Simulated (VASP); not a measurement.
MgTe in VASP 6.6.1, single-point calculation

INCAR

```
LASPH = .TRUE.
EDIFF = 1E-7
NBANDS = 2
GGA = PE
LREAL = .FALSE.
LWAVE = .FALSE.
ENCUT = 520
NSW = 0
NELM = 99
PREC = Accurate
ISIF = 2
IBRION = -1
SIGMA = 0.02
ISMEAR = -1
LCHARG = .FALSE.
```

KPOINTS

```
KPOINTS created by Atomic Simulation Environment
0
Gamma
8 8 8
0 0 0
```

POSCAR

```
Mg Te
 1.0000000000000000
    -0.0000000000000000    2.9754042771491207    2.9754042771491207
     2.9754042771491207   -0.0000000000000000    2.9754042771491207
     2.9754042771491207    2.9754042771491207    0.0000000000000000
 Mg  Te
   1   1
Cartesian
 -0.0000000000000000 -0.0000000000000000  0.0000000000000000
  2.9754042771491203  2.9754042771491203  2.9754042771491203
```

The recommended PBE PAW datasets give the neutral cell 8 valence electrons.

Command

```
mpirun -np 1 vasp_std
```

Standard output (part)

```
POSCAR found type information on POSCAR MgTe
 POSCAR found :  2 types and       2 ions
 LDA part: xc-table for (Slater+PW92), standard interpolation
|     EEEEEEE  RRRRRR   RRRRRR   OOOOOOO  RRRRRR      ###     ###     ###     |
|     E        R     R  R     R  O     O  R     R     ###     ###     ###     |
|     E        R     R  R     R  O     O  R     R     ###     ###     ###     |
|     EEEEE    RRRRRR   RRRRRR   O     O  RRRRRR       #       #       #      |
|     E        R    R   R    R   O     O  R    R      ###     ###     ###     |
|     EEEEEEE  R     R  R     R  OOOOOOO  R     R     ###     ###     ###     |
|     The number of bands is not sufficient to hold all electrons. I am       |
|     sorry, but this calculation does not make sense. If you want to         |
|     calculate only selected states, you need to set either EFERMI or        |
|     EREF. EREF specifies around which energy states are supposed to be      |
|     calculated.                                                             |
|     I found NBANDS = 2, NELECT = 8.                                         |
|       ---->  I REFUSE TO CONTINUE WITH THIS SICK JOB ... BYE!!! <----       |
```

VASP stopped before the first electronic step.

The fault: too few bands.

The run took about 0.9 s on one core of a shared host (Intel Xeon Platinum 8488C).
